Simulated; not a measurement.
Molecular dynamics on a 1×1×1 supercell (4 atoms) of LaScP2 (ordering on rocksalt), relaxed with r2SCAN. Forces come from PBEsol in a plane-wave code: a Nosé-Hoover thermostat at fixed volume, 1700 K, steps of 3 fs. Computed, non-magnetic; the trajectory is short and the cell small, so nothing here is a converged average. The structure comes from a prototype and may be hypothetical.

```yaml
crystal:
  lattice:
    - [2.0197128744, 1.1660817717, 6.5536691803]
    - [-2.0197128744, 1.1660817717, 6.5536691803]
    - [0.0, -2.3321635435, 6.5536691803]
  atoms:
    - { symbol: Sc, position: [1.0, 0.0, 0.0] }
    - { symbol: La, position: [0.5, 0.5, 0.5] }
    - { symbol: P, position: [0.2598098306, 0.2598098306, 0.2598098306] }
    - { symbol: P, position: [0.7401901694, 0.7401901694, 0.7401901694] }
kpoints:
  mp_grid: { grid: [4, 4, 4] }
hamiltonian:
  xc: pbesol
scf:
  occupations: { method: fermi_dirac, width: 0.146 }
md:
  ensemble: nvt_nose_hoover
  temperature: 1700
  timestep: 3.0
  n_steps: 40
  initial_velocities: maxwell_boltzmann
  seed: 894
```

Command: `dft run input.yaml --threads 4 --pin off --max-ram 3686MiB --backend cpu --events-out ev --progress --plain --runs-dir out`. Wall time 95 s on 4 threads of Arm Neoverse N1 (shared host); peak host memory 0.44 GiB.

**Question.** How do temperature and energy develop?

**Answer.** The temperature starts at 1700 K, is lowest at step 10 (143 K, 30 fs) and ends at 919 K. The thermostat hasn't had time to restore it. The atoms start on their lattice sites with kinetic energy alone, so much of it first passes into potential energy. By the last step the atoms have moved 0.23 Å in the root mean square, the drift of the whole cell taken out, 0.35 Å at most.
```csv
step,t (fs),T (K),free energy F from step 0 (meV/atom),kinetic energy (meV/atom),largest force (eV/Å)
0,0,1700,0.0,164.8,0.03
1,3,1672,2.7,162.1,0.31
2,6,1584,11.2,153.6,0.66
3,9,1436,25.6,139.2,1.03
4,12,1236,45.1,119.9,1.42
5,15,999,68.4,96.8,1.80
6,18,746,93.2,72.3,2.17
7,21,506,116.8,49.1,2.49
8,24,311,136.1,30.1,2.72
9,27,185,148.5,17.9,2.84
10,30,143,152.6,13.9,2.83
11,33,186,148.5,18.0,2.72
12,36,299,137.7,29.0,2.52
13,39,460,122.4,44.6,2.27
14,42,645,105.0,62.5,2.01
15,45,835,87.7,80.9,1.77
16,48,1014,71.7,98.3,1.55
17,51,1174,58.0,113.8,1.36
18,54,1309,47.0,126.9,1.19
19,57,1414,39.2,137.1,1.04
20,60,1489,34.6,144.3,0.91
21,63,1530,33.5,148.3,0.91
22,66,1536,35.9,148.9,0.99
23,69,1509,41.6,146.3,1.04
24,72,1449,50.5,140.4,1.06
25,75,1360,62.0,131.9,1.22
26,78,1249,75.7,121.0,1.40
27,81,1121,90.8,108.6,1.57
28,84,984,106.6,95.4,1.73
29,87,846,122.3,82.0,1.87
30,90,715,137.0,69.3,1.98
31,93,598,150.2,58.0,2.06
32,96,503,160.9,48.8,2.10
33,99,436,168.9,42.3,2.12
34,102,402,173.5,39.0,2.10
35,105,405,174.7,39.2,2.07
36,108,445,172.3,43.1,2.01
37,111,521,166.6,50.5,1.94
38,114,630,158.2,61.1,1.84
39,117,766,147.8,74.2,1.74
40,120,919,136.3,89.1,1.64
```

Positions (Å) and forces (eV/Å) at step 40:
```
Sc   2.234   1.263   6.614    -1.069   0.027   0.343
La  -0.015  -0.029   9.771     0.056   0.246   0.603
P   -0.328  -0.128   5.200     1.466   0.375  -0.636
P    0.085   0.118  14.639    -0.453  -0.648  -0.311
```
